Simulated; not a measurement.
Level of theory: DFT, PBE+U (U_eff = 6 eV on X's open shell), scalar-relativistic, collinear spin; plane waves to 420 eV with PAW datasets, 8×8×4 k-mesh, Gaussian smearing of 0.05 eV; PAW files: the program's generated set soft_2.

A crystal of composition XTe, relaxed at this level of theory, gives this pattern between 10° and 80°.

Cu Kα1 powder pattern (kinematic, no thermal factors).
2θ (°) (relative intensity): 18.68 (23), 23.56 (55), 25.39 (82), 30.24 (11), 37.05 (100), 37.88 (9), 41.42 (50), 45.10 (9), 45.80 (14), 48.21 (8), 49.21 (14), 52.14 (2), 54.03 (3), 56.77 (29), 57.38 (17), 58.27 (6), 62.89 (3), 63.73 (6), 65.40 (6), 66.23 (11), 68.68 (2), 70.29 (1), 72.68 (28), 73.99 (16), 74.26 (8), 75.55 (8), 78.14 (3), 78.65 (3), 78.91 (3)

Question: Which lattice and cell does the pattern come from?

Answer: Hexagonal, space group P6_3mc (No. 186), a = 4.356 Å, b = 4.356 Å, c = 9.493 Å, α = 90.00°, β = 90.00°, γ = 120.00°. The line positions fix the lattice at most, not the space group, and lines under 1 % of the strongest aren't listed; this is the group of the computed cell.

The calculation on XTe, where X is one element, gave:

```yaml
Band_gap: zero (metallic) (band path included; the mesh alone gives 0.15 eV)
Density_of_states_at_the_Fermi_level: about 0 states/(eV·atom) (so small a value isn't resolved on this mesh)
Magnetic_state: ferromagnetic
Site_spin_moments: X 7.35; Te -0.05 μB
Spin_moment_of_the_cell: 16.00 μB
Bader_charges: X 1.29; Te -1.29 e
f_electrons_orthogonalised_atomic_orbitals: X 7.02
Bulk_modulus_Birch–Murnaghan: 26 GPa
```

Sites: X on 2b, Te on 2b.

Question: Which element is X?
A. Sm
B. Gd
C. Tb
D. Dy

Answer: B. X is Gd, so the compound is GdTe.

This is a trial structure: such lanthanide and actinide compounds mostly take the rock-salt structure.

Spin–orbit coupling, which matters for such heavy elements, is left out. The run wasn't fully tested for a lower electronic state. Site moments are of spin, integrated over atomic spheres.

Timing: 5 of the runs behind this (inputs of 4 atoms) took 99 s to 2.7 min of wall time each (median 1.8 min), on 2 threads of Intel Xeon Platinum 8259CL (Skylake/Cascade Lake). Launch command: `dft run input.yaml --threads 2 --pin off --max-ram 2662MiB --backend cpu --events-out ev --progress --plain --runs-dir out`. The hosts were shared, and the program was a development build.
